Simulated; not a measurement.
**BeH₂: rattling a relaxed structure**

The cell was found from a structure generator's guess, not taken from experiment.

Computed with DFT PBE, scalar-relativistic, plane waves, PAW. Cutoff 420 eV; k points 6×6×6 on the computed 6-atom cell (Γ-centred); Gaussian smearing, width 0.02 eV; no spin polarisation.

The cell below (6 atoms, space group Fd-3m (No. 227)) is relaxed within its symmetry.

```cif
data_structure
_symmetry_space_group_name_H-M 'P 1'
_symmetry_Int_Tables_number 1
_cell_length_a 4.6017
_cell_length_b 4.6017
_cell_length_c 4.6017
_cell_angle_alpha 60.000
_cell_angle_beta 60.000
_cell_angle_gamma 60.000
_cell_volume 68.90
loop_
_atom_site_label
_atom_site_type_symbol
_atom_site_fract_x
_atom_site_fract_y
_atom_site_fract_z
_atom_site_occupancy
Be1 Be 0.00000 0.00000 0.00000 1
Be2 Be 0.25000 0.25000 0.25000 1
H1 H 0.12500 0.12500 0.12500 1
H2 H 0.12500 0.12500 0.62500 1
H3 H 0.12500 0.62500 0.12500 1
H4 H 0.62500 0.12500 0.12500 1
```

For the test a repeat of it with 12 atoms (edges 4.60, 4.60, 7.97 Å) was strained at random (σ = 1.5 % a component), the atoms were moved at random (σ = 0.15 Å), and all was relaxed again on a coarse 4×4×4 mesh (in the run’s order of axes) with 0.10 eV smearing, with no symmetry imposed.

Question: What happens?

Answer: It doesn't return. The energy falls by 50 meV/atom on that mesh, the volume changes by -27.4 %, and the end has space group I-42d (No. 122) at a loose tolerance. Relaxed again on an 8×8×8 mesh with 0.02 eV smearing, the new structure lies 51 meV/atom below the first (mesh in the axes of the run's cell; the cell below is made exact in the group named). Space group I-42d (No. 122), tetragonal, a = 4.040 Å, c = 6.072 Å. Be is surrounded by 4 H at 1.43 Å; H is surrounded by 2 Be at 1.43 Å.

```
Be H
1.0
    -2.02010    2.02010    3.03590
     2.02010   -2.02010    3.03590
     2.02010    2.02010   -3.03590
Be H
2 4
Direct
  0.75000 0.25000 0.50000
  0.00000 0.00000 0.00000
  0.04101 0.12500 0.41601
  0.37500 0.95899 0.08399
  0.87500 0.29101 0.91601
  0.70899 0.62500 0.58399
```

Wall-clock times, where recorded: PBE single point (12 atoms), 0.85 s; PBE cell relaxation (3 runs, 6 to 12 atoms), 1.3 to 30 s each. They ran on 4 threads of Intel Xeon Platinum 8259CL (Skylake/Cascade Lake). Launch command: `dft run input.yaml --threads 4 --pin off --max-ram 8192MiB --backend cpu --events-out ev --progress --plain --runs-dir out`. The times give a sense of scale, and aren't a controlled comparison. The hosts were shared, so the times are rough. The program was a development build.
